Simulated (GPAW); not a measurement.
Te2Os:

```xyz
3
Lattice="0.0000 3.3555 3.3555 3.3555 0.0000 3.3555 3.3555 3.3555 0.0000" Properties=species:S:1:pos:R:3 pbc="T T T"
Os    0.0000    0.0000    0.0000
Te    1.6777    1.6777    1.6777
Te    5.0332    5.0332    5.0332
```

The cell comes from a database or a generator and needn't be the stable form of this composition.

Base run:

```yaml
Program: GPAW 26.7.0
Functional: PBEsol
Potentials_or_basis: PAW data sets generated in the run's folder for this functional
Cutoff: 600 eV
Basis: pw
k_mesh: 7 × 7 × 7
Occupations: fermi-dirac, width 0.05 eV
Spin: no spin polarisation
```

Its results: pressure -12.6 GPa.

Task: After a change of settings the same cell gave: pressure -1.9 GPa. Which change was it?
A. functional from PBEsol to RPBE; potentials or basis from PAW data sets generated in the run's folder for this functional to the program's PAW data sets (release 1.2.1) made for this functional
B. functional from PBEsol to r2SCAN; potentials or basis from PAW data sets generated in the run's folder for this functional to GPAW PAW data sets (gpaw-data 1.2.1)
C. functional from PBEsol to BLYP
D. functional from PBEsol to PBE; potentials or basis from PAW data sets generated in the run's folder for this functional to GPAW PAW data sets (gpaw-data 1.2.1)

Result: C.

BLYP binds less tightly than PBEsol, so the same cell stands under more pressure.

Not every run made on this cell is shown here.

Time and hardware: 7 timed runs behind this (inputs of 3 atoms) needed 51 s to 2.6 min of wall time each (median 52 s), on one thread of Intel Xeon 6975P-C (Granite Rapids). For example: RPBE band structure, 51 s; PBE band structure, 52 s; PBEsol band structure, 54 s; BLYP band structure, 61 s; r2SCAN band structure, 2.6 min. Each time covers all that its run computed. The hosts were shared with other jobs.
